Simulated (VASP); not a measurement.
# From an unnamed-code input to VASP: YN (distorted rocksalt)

Unnamed-code input

```yaml
crystal:
  lattice:
    - [-0.0177, 2.5118, 2.5053]
    - [2.4008, 0.0212, 2.4664]
    - [2.4262, 2.4983, -0.0042]
  atoms:
    - { symbol: "Y", position: [0.9981, 0.0188, 0.9863] }
    - { symbol: "N", position: [0.3433, 0.5544, 0.5746] }
kpoints:
  mp_grid: { grid: [8, 8, 8] }
hamiltonian:
  xc: lda
scf:
  occupations: { method: fermi_dirac, width: 0.02 }
  n_extra_bands: 4
output:
  forces: true
  stress: true
  eigenvalues: true
```

**Question.** Write VASP inputs for this cell and level of theory.

**Answer.** 

INCAR

```
LREAL = .FALSE.
GGA = CA
ENCUT = 520
EDIFF = 1E-7
PREC = Accurate
NSW = 0
ISMEAR = -1
ISIF = 2
NELM = 120
NBANDS = 15
LWAVE = .FALSE.
LASPH = .TRUE.
IBRION = -1
LCHARG = .FALSE.
SIGMA = 0.02
```

KPOINTS

```
KPOINTS created by Atomic Simulation Environment
0
Gamma
8 8 8
0 0 0
```

POSCAR

```
Y  N
 1.0000000000000000
    -0.0177000000000000    2.5118000000000000    2.5053000000000001
     2.4007999999999998    0.0212000000000000    2.4664000000000001
     2.4262000000000001    2.4983000000000000   -0.0042000000000000
 Y   N
   1   1
Cartesian
  2.4204297299999999  4.9714994299999997  2.5427657899999998
  2.7190216299999999  2.3095773999999998  2.2250283300000002
```

VASP ran with the recommended LDA PAW datasets (16 valence electrons in the cell). Other inputs would serve too.

```
                                           unnamed       VASP
gap between bands v and c on the k mesh    2.26 eV    2.25 eV
         least direct gap on the k mesh    2.39 eV    2.38 eV
                               pressure   -1.5 GPa   -1.4 GPa
                          largest force  1.77 eV/Å  1.79 eV/Å
```

Each program uses its own PAW datasets. VASP's cell holds 16 valence electrons and the unnamed code's 16. LDA means the Perdew–Zunger form with relativistic exchange in VASP and the Perdew–Wang form in the unnamed code. The unnamed code's stress includes a Pulay correction; VASP's doesn't.

Cost: the LDA single point behind this (2 atoms in its input) took 98 s on one MPI rank of Intel Xeon Platinum 8488C. Launch command: `mpirun -np 1 vasp_std`. The host was shared with other jobs, which can slow a run.
